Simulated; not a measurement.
# Contact hyperfine fields in Fe2Cu2Ge4O13

Cell: a computed structure from the Materials Project (it need not be an observed phase) whose atoms were relaxed with PBE, the cell held.

```yaml
crystal:
  lattice:
    - [4.96754, 0.00000, 0.00000]
    - [0.00000, 8.70946, 0.00000]
    - [-1.30064, 0.00000, 12.12889]
  atoms:
    - { symbol: Fe, position: [0.95570, 0.06155, 0.62271] }
    - { symbol: Fe, position: [0.04430, 0.56155, 0.37729] }
    - { symbol: Fe, position: [0.04430, 0.93845, 0.37729] }
    - { symbol: Fe, position: [0.95570, 0.43845, 0.62271] }
    - { symbol: Cu, position: [0.96040, 0.99767, 0.87501] }
    - { symbol: Cu, position: [0.03960, 0.49767, 0.12499] }
    - { symbol: Cu, position: [0.03960, 0.00233, 0.12499] }
    - { symbol: Cu, position: [0.96040, 0.50233, 0.87501] }
    - { symbol: Ge, position: [0.60658, 0.75000, 0.50799] }
    - { symbol: Ge, position: [0.39342, 0.25000, 0.49201] }
    - { symbol: Ge, position: [0.39551, 0.75000, 0.99433] }
    - { symbol: Ge, position: [0.60449, 0.25000, 0.00567] }
    - { symbol: Ge, position: [0.32842, 0.75000, 0.74476] }
    - { symbol: Ge, position: [0.67158, 0.25000, 0.25524] }
    - { symbol: Ge, position: [0.48029, 0.75000, 0.24062] }
    - { symbol: Ge, position: [0.51971, 0.25000, 0.75938] }
    - { symbol: O, position: [0.79840, 0.41971, 0.00274] }
    - { symbol: O, position: [0.20160, 0.91971, 0.99726] }
    - { symbol: O, position: [0.20160, 0.58029, 0.99726] }
    - { symbol: O, position: [0.79840, 0.08029, 0.00274] }
    - { symbol: O, position: [0.27601, 0.75000, 0.43392] }
    - { symbol: O, position: [0.72399, 0.25000, 0.56608] }
    - { symbol: O, position: [0.87253, 0.42091, 0.25896] }
    - { symbol: O, position: [0.12747, 0.92091, 0.74104] }
    - { symbol: O, position: [0.12747, 0.57909, 0.74104] }
    - { symbol: O, position: [0.87253, 0.07909, 0.25896] }
    - { symbol: O, position: [0.20814, 0.42587, 0.49563] }
    - { symbol: O, position: [0.79186, 0.92587, 0.50437] }
    - { symbol: O, position: [0.79186, 0.57413, 0.50437] }
    - { symbol: O, position: [0.20814, 0.07413, 0.49563] }
    - { symbol: O, position: [0.55381, 0.75000, 0.87094] }
    - { symbol: O, position: [0.44619, 0.25000, 0.12906] }
    - { symbol: O, position: [0.22451, 0.25000, 0.66357] }
    - { symbol: O, position: [0.77549, 0.75000, 0.33643] }
    - { symbol: O, position: [0.43549, 0.25000, 0.34926] }
    - { symbol: O, position: [0.56451, 0.75000, 0.65074] }
    - { symbol: O, position: [0.36625, 0.25000, 0.88660] }
    - { symbol: O, position: [0.63375, 0.75000, 0.11340] }
    - { symbol: O, position: [0.72920, 0.08459, 0.75268] }
    - { symbol: O, position: [0.27080, 0.58459, 0.24732] }
    - { symbol: O, position: [0.27080, 0.91541, 0.24732] }
    - { symbol: O, position: [0.72920, 0.41541, 0.75268] }
```

Sites (sets of like atoms) are named by element and the number of their first atom in this list.

All values are calculated (DFT, PBE, plane waves and PAW, scalar-relativistic, collinear spin, 420 eV cutoff, Γ-centred 7×4×3 k-points, Fermi–Dirac smearing 0.05 eV), not measured. Start moments as typed (μB): 5 5 -5 -5 -1 -1 1 1 0 0 0 0 0 0 0 0 0 0 0 0 0 0 0 0 0 0 0 0 0 0 0 0 0 0 0 0 0 0 0 0 0 0 by atom. The program fits them to the shells of the files, so those used differ somewhat.

B_c = (2μ₀/3)μB(ρ↑ − ρ↓), with the spin density averaged over the Thomson radius around the nucleus, 7.77 T per e/Å³, positive along the up direction of the run. The valence column is what the valence and semicore waves of the PAW files give as listed; the rest comes from solving these waves and the inner shells again in each spin's potential.

Question: What moments and contact fields does each site carry?

Answer: The cell's net moment is 0.00 μB. One atom of each set is listed; on Fe, Cu, O17, O23, O27 and O39 some atoms of the set carry the same values with the opposite sign.

```json
{"site": "Fe", "atom": "1", "m (μB)": "3.71", "B_c (T)": "-31.0", "valence column (T)": "44.7", "rest (T)": "-75.8"}
{"site": "Cu", "atom": "5", "m (μB)": "-0.56", "B_c (T)": "10.6", "valence column (T)": "-3.7", "rest (T)": "14.4"}
{"site": "Ge9", "atom": "9", "m (μB)": "0.00", "B_c (T)": "0.0", "valence column (T)": "0.0", "rest (T)": "0.0"}
{"site": "Ge11", "atom": "11", "m (μB)": "0.00", "B_c (T)": "0.0", "valence column (T)": "0.0", "rest (T)": "0.0"}
{"site": "Ge13", "atom": "13", "m (μB)": "0.00", "B_c (T)": "0.0", "valence column (T)": "0.0", "rest (T)": "0.0"}
{"site": "Ge15", "atom": "15", "m (μB)": "0.00", "B_c (T)": "0.0", "valence column (T)": "0.0", "rest (T)": "0.0"}
{"site": "O17", "atom": "17", "m (μB)": "0.01", "B_c (T)": "1.0", "valence column (T)": "1.1", "rest (T)": "-0.1"}
{"site": "O21", "atom": "21", "m (μB)": "0.00", "B_c (T)": "0.0", "valence column (T)": "0.0", "rest (T)": "0.0"}
{"site": "O23", "atom": "23", "m (μB)": "0.04", "B_c (T)": "2.7", "valence column (T)": "3.2", "rest (T)": "-0.5"}
{"site": "O27", "atom": "27", "m (μB)": "0.04", "B_c (T)": "2.1", "valence column (T)": "2.5", "rest (T)": "-0.4"}
{"site": "O31", "atom": "31", "m (μB)": "0.00", "B_c (T)": "0.0", "valence column (T)": "0.0", "rest (T)": "0.0"}
{"site": "O33", "atom": "33", "m (μB)": "0.00", "B_c (T)": "0.0", "valence column (T)": "0.0", "rest (T)": "0.0"}
{"site": "O35", "atom": "35", "m (μB)": "0.00", "B_c (T)": "0.0", "valence column (T)": "0.0", "rest (T)": "0.0"}
{"site": "O37", "atom": "37", "m (μB)": "0.00", "B_c (T)": "0.0", "valence column (T)": "0.0", "rest (T)": "0.0"}
{"site": "O39", "atom": "39", "m (μB)": "0.04", "B_c (T)": "1.5", "valence column (T)": "1.9", "rest (T)": "-0.4"}
```

On Fe the field amounts to -8.4 T per μB of the site's moment: core polarisation sets it against the moment.

The largest force is 0.3 eV/Å, so the atoms aren't at the calculated equilibrium and relaxing them would move these values. The magnetic order is the one that the run reached from its start moments, not necessarily the measured one. Semilocal functionals underestimate core polarisation, so for a given moment the contact field on a magnetic ion comes out too small, by up to a factor of two. Orbital and dipolar fields are left out; they are small for half-filled shells and for d³ or d⁸ ions in regular octahedra, but can rival the contact field on other open-shell ions. The positions come from a relaxation that may have had another order of the moments. Fields under about 2 T can be off by more than a tenth. The zeros on Ge9, Ge11, Ge13, Ge15, O21, O31, O33, O35 and O37 can come from up and down neighbours that cancel in this order.

Timing: the run behind this (42 atoms in its input) took 4.3 min of wall time on 4 threads of AMD EPYC 9R45 (Zen 5), with a peak memory of 7.3 GiB. The command was `dft run input.yaml --threads 4 --pin off --max-ram 10240MiB --backend cpu --events-out ev --progress --plain --runs-dir out`. The host was shared, so the time is rough. The program was a development build.
